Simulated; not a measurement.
**5 guesses for Al₃O₂ and where they end**

All numbers below come from DFT PBE, scalar-relativistic, plane waves, PAW. All cells share a 420 eV cutoff and Γ-centred k meshes spaced at most about 0.3 Å⁻¹ (about 0.25 or finer for metals, 2π included). No spin polarisation in the final relaxations.

Each guess was relaxed in cell and atoms at zero pressure, within the symmetry of its start. All energies are static (0 K, no zero-point motion). Coordination counts O atoms around Al (those within 1.25 times the shortest such distance or 1.15 times the sum of covalent radii; the shortest distance is added where it is long for a bond; a slash parts the counts of unlike sites).

```csv
guess,made from,start group,V start (Å³/atom),end group,V end (Å³/atom),coordination at the end,gap on mesh (eV),E over the lowest end (meV/atom)
1,random cell,R-3m,13.4,R-3m,14.6,Al 2,0,738
2,Li3Al2 type,R-3m,16.0,R-3m,15.6,Al 1/6 from 2.5 Å,0,1217
3,random cell,P4/mmm,14.8,P4/mmm,13.7,Al 2/4 from 2.6 Å,0,1362
4,Ni3S2 type,R32,11.0,?,?,?,?,?
5,Pm2O3 type,P-3m1,17.3,P-3m1,14.0,Al 3/6 from 3.5 Å,0,0
```

Guess 4 as it starts:

```
CELL_PARAMETERS angstrom
2.67680 1.54545 2.21645
-2.67680 1.54545 2.21645
0.00000 -3.09090 2.21645
ATOMIC_POSITIONS crystal
Al 0.24521 0.75479 0.50000
Al 0.50000 0.24521 0.75479
Al 0.75479 0.50000 0.24521
O 0.25404 0.25404 0.25404
O 0.74596 0.74596 0.74596
```

**Question.** Predict the end of this guess and its energy over the lowest end.

**Answer.** It ends in space group R32 (No. 155), with a = 5.302 Å, c = 9.534 Å, 15.5 Å³/atom and no gap. It lies 0.52 eV/atom over the lowest end, above guess 5 and below guess 1. Counting O atoms around Al, this end has Al 2 and the lowest (guess 5) has Al 3/6 from 3.5 Å.

```cif
data_structure
_symmetry_space_group_name_H-M 'R32:H'
_symmetry_Int_Tables_number 155
_cell_length_a 5.3017
_cell_length_b 5.3017
_cell_length_c 9.5344
_cell_angle_alpha 90.000
_cell_angle_beta 90.000
_cell_angle_gamma 120.000
_cell_volume 232.09
loop_
_atom_site_label
_atom_site_type_symbol
_atom_site_symmetry_multiplicity
_atom_site_Wyckoff_symbol
_atom_site_fract_x
_atom_site_fract_y
_atom_site_fract_z
_atom_site_occupancy
Al1 Al 9 e 0.02388 0.66667 0.16667 1
O1 O 6 c 0.33333 0.66667 0.81823 1
```

The zero of energy is the elements' standard structures at the same level (O₂ as a molecule); no fitted shifts are applied.

**Question.** Is the lowest end bound against the elements?

**Answer.** Yes: its formation energy is −1.76 eV/atom. A negative formation energy is needed for stability but isn't enough: competing phases decide.

Weakly bound directions are ill-defined at this level, which has no dispersion term (P-3m1, R32, P4/mmm), and this can change margins and order among such cells. In P-3m1, R32, R-3m at 14.6 Å³/atom, R-3m at 15.6 Å³/atom, P4/mmm an odd number of electrons in the primitive cell allows no gap without spin; a larger cell or a magnetic state could open one. A magnetic state wasn't ruled out in cells without spin, among them R-3m at 15.6 Å³/atom. Cells relaxed within their symmetry can be saddle points. A lower structure may well exist outside this small set. Some structure types and database cells were kept out of the candidates from the start, so a known form may be missing.

The lowest end combines Al bound to three O with Al whose nearest O lies at 3.5 Å, too far for a bond. This suggests a partial separation into oxide-like and metal-like regions. Oxide ions can't take up all the valence electrons at this composition, so the rest remain in Al–Al bonding states. Guess 4 probably accommodates them differently: its coordinates give nearly flat Al–O nets in which Al atoms draw together into triangles at roughly metallic spacing.

Al–O coordination alone doesn't set the energies, since guesses 1 and 4 both have twofold Al yet differ clearly. Nor does density, as the most compact end is also the highest in energy. The two highest ends each have an Al site with only stretched Al–O contacts, but so does the lowest, so such a site isn't costly in itself.

The negative formation energy reflects strong, polar Al–O bonding and doesn't make Al₃O₂ a stable suboxide. Corundum with leftover aluminium metal is the well-known equilibrium state at such compositions, and disproportionation to it is the relevant test.

Run times: 5 of the runs behind this (PBE cell relaxation; inputs of 5 atoms) took 17 s to 1.9 min of wall time each (median 48 s), on one thread of Intel Xeon 6975P-C (Granite Rapids). Launch command: `dft run input.yaml --threads 1 --pin off --max-ram 2560MiB --backend cpu --events-out ev --progress --plain --runs-dir out`. The hosts were shared, and the program was a development build.
